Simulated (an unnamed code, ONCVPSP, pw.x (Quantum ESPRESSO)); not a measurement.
# Equation-of-state test of one ONCV potential (tungsten (W))

* Element: W (Z = 74)
* Generator: ONCVPSP 4.0.1.1 (patched build)
* Type: optimised norm-conserving Vanderbilt (ONCV)
* Functional: PBEsol
* Relativity: scalar-relativistic
* Frozen core: [Kr] 4d10 4f14
* Valence charge: 14
* Reference configuration: 5s2 5p6 5d4 6s1 6p1
* Partial waves: 5s+6s: rc 1.90 bohr, ncon 4, nbas 9, qcut 4.8 1/bohr, 2 projectors; 5p+6p: rc 2.45 bohr, ncon 4, nbas 7, qcut 6.1 1/bohr, 2 projectors; 5d: rc 2.10 bohr, ncon 4, nbas 8, qcut 8.3 1/bohr, 2 projectors, debl 1.9 Ha
* Local potential: polynomial inside 1.45 bohr (lpopt 5, dvloc0 3 Ha)
* Core correction: polynomial model core, fcfact 0.2

Crystal test: diamond W in pw.x 7.5, no spin, 8³ k-points, Fermi–Dirac smearing 0.01 Ry, cutoffs 60/240 Ry. The reference is all-electron LAPW (unnamed code) with the same functional, mesh and smearing; V0 and B0 come from Birch–Murnaghan fits to the pressures at five volumes. Errors are pseudo minus all-electron; Δ is the rms difference of the E(V) curves that follow from these fits, minima aligned, over ±6 % about the mean V0. Mesh and smearing are coarse, so the numbers serve the comparison and aren't converged zero-temperature values; the lattice is a test structure that the element need not adopt.

All-electron: a0 = 5.760 Å (V0 = 23.89 Å³/atom), B0 = 129.0 GPa.

Task: How far does the potential miss the all-electron equation of state?

Result: mean pressure error (GPa): -1.41; a0 (Å): 5.739; a0 error (%): -0.37; B0 error (%): -0.4; Δ (meV/atom): 7.5.

```
V (Å³/atom)  P all-electron (GPa)  P pseudo (GPa)
     22.719                  7.14            5.42
     23.317                  3.29            1.75
     23.915                 -0.12           -1.52
     24.513                 -3.15           -4.41
     25.111                 -5.84           -6.99
```

Task: At the middle volume, how do free energy and pressure move when the wave cutoff is lowered (ecutrho kept at four times it)?

Result:

| cutoff (Ry) | shift of F (meV/atom) | shift of P (GPa) |
| --- | --- | --- |
| 27 | +317.8 | -10.36 |
| 36 | +26.3 | -1.05 |
| 48 | +2.0 | -0.04 |

Input at the middle volume:

```
&control
  calculation='scf', prefix='x', pseudo_dir='./', outdir='./tmp', tstress=.true., disk_io='none'
/
&system
  ibrav=0, nat=2, ntyp=1, ecutwfc=60, ecutrho=240, nbnd=23,
  occupations='smearing', smearing='fd', degauss=0.01
/
&electrons
  conv_thr=1e-09, mixing_beta=0.4, electron_maxstep=70
/
ATOMIC_SPECIES
W 1.0 W.UPF
CELL_PARAMETERS angstrom
  0.00000000 2.88108980 2.88108980
  2.88108980 0.00000000 2.88108980
  2.88108980 2.88108980 0.00000000
ATOMIC_POSITIONS crystal
W 0.0000 0.0000 0.0000
W 0.2500 0.2500 0.2500
K_POINTS automatic
8 8 8 0 0 0
```

```bash
pw.x < W.scf.in > W.scf.out
```

Lines of the output:

```
Message from routine setup:
     using ibrav=0 with symmetry is DISCOURAGED, use correct ibrav instead
     lattice parameter (alat)  =       7.6996  a.u.
     unit-cell volume          =     322.7728 (a.u.)^3
     number of electrons       =        28.00
     number of Kohn-Sham states=           23
     kinetic-energy cutoff     =      60.0000  Ry
     charge density cutoff     =     240.0000  Ry
     scf convergence threshold =      1.0E-09
     Exchange-correlation= PBESOL
     number of k points=    29  Fermi-Dirac smearing, width (Ry)=  0.0100
     iteration #  1     ecut=    60.00 Ry     beta= 0.40
     total energy              =    -298.12119034 Ry
     estimated scf accuracy    <       0.10955213 Ry
     iteration #  2     ecut=    60.00 Ry     beta= 0.40
     total energy              =    -298.11508873 Ry
     estimated scf accuracy    <       0.02543583 Ry
     iteration #  3     ecut=    60.00 Ry     beta= 0.40
     total energy              =    -298.11653544 Ry
     estimated scf accuracy    <       0.00075153 Ry
     iteration #  4     ecut=    60.00 Ry     beta= 0.40
     total energy              =    -298.11660520 Ry
     estimated scf accuracy    <       0.00006008 Ry
     iteration #  5     ecut=    60.00 Ry     beta= 0.40
     total energy              =    -298.11660968 Ry
     estimated scf accuracy    <       0.00000642 Ry
     iteration #  6     ecut=    60.00 Ry     beta= 0.40
     total energy              =    -298.11661018 Ry
     estimated scf accuracy    <       0.00000042 Ry
     iteration #  7     ecut=    60.00 Ry     beta= 0.40
     total energy              =    -298.11661028 Ry
     estimated scf accuracy    <       0.00000009 Ry
     iteration #  8     ecut=    60.00 Ry     beta= 0.40
     total energy              =    -298.11661030 Ry
     estimated scf accuracy    <          1.9E-09 Ry
     iteration #  9     ecut=    60.00 Ry     beta= 0.40
     the Fermi energy is    12.5972 ev
!    total energy              =    -298.11661030 Ry
     estimated scf accuracy    <          2.6E-11 Ry
     smearing contrib. (-TS)   =      -0.01251104 Ry
     The total energy is F=E-TS. E is the sum of the following terms:
     one-electron contribution =    -107.56232055 Ry
     hartree contribution      =      61.37646556 Ry
     xc contribution           =     -57.99444849 Ry
     ewald contribution        =    -193.92379578 Ry
     convergence has been achieved in   9 iterations
          total   stress  (Ry/bohr**3)                   (kbar)     P=      -15.16
     Message from routine punch:
     Nothing written, as per user request (disk_io='none')
```

The run at the middle volume (29 k-points, 9 iterations) took about 47 s on one core of a shared host (Neoverse-N1, 64 threads, 124 GiB, load 59).
